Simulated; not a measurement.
# Structure relaxation of ScTa

Level of theory: DFT PBE, scalar-relativistic, plane waves, PAW. Cutoff 420 eV, Γ-centred k mesh, Gaussian smearing, no spin polarisation in the final step.

This is the end of a relaxation of cell and atoms.

```yaml
crystal:
  lattice:
    - [1.52190, 0.87867, 5.07591]
    - [-1.52190, 0.87867, 5.07591]
    - [0.00000, -1.75734, 5.07591]
  atoms:
    - { symbol: Sc, position: [0.00000, 0.00000, 0.00000] }
    - { symbol: Ta, position: [0.50000, 0.50000, 0.50000] }
```

Formation energies are uncorrected and refer to the elements' standard structures at the same level.

**Question.** What space group does it have?

**Answer.** R-3m (No. 166). Conventional cell: a = 3.044 Å, c = 15.228 Å. Sc has 6 Sc at 3.04 Å and 6 Ta at 3.09 Å; Ta has 6 Ta at 3.04 Å and 6 Sc at 3.09 Å.

**Question.** What is its formation energy per atom?

**Answer.** 0.22 eV/atom.

**Question.** Is it a metal?

**Answer.** Yes, bands cross the Fermi level on the 24×24×24 mesh.

The final run used a 24×24×24 mesh on its 2-atom cell and 0.10 eV smearing. The k mesh leaves about 4 meV/atom of noise in metals. Spin–orbit coupling is left out. The cell came from a trial start, so ScTa may not exist in this structure.

Cost: 3 runs of about 3.7 core-minutes in all, on Arm Neoverse V2 (shared hosts).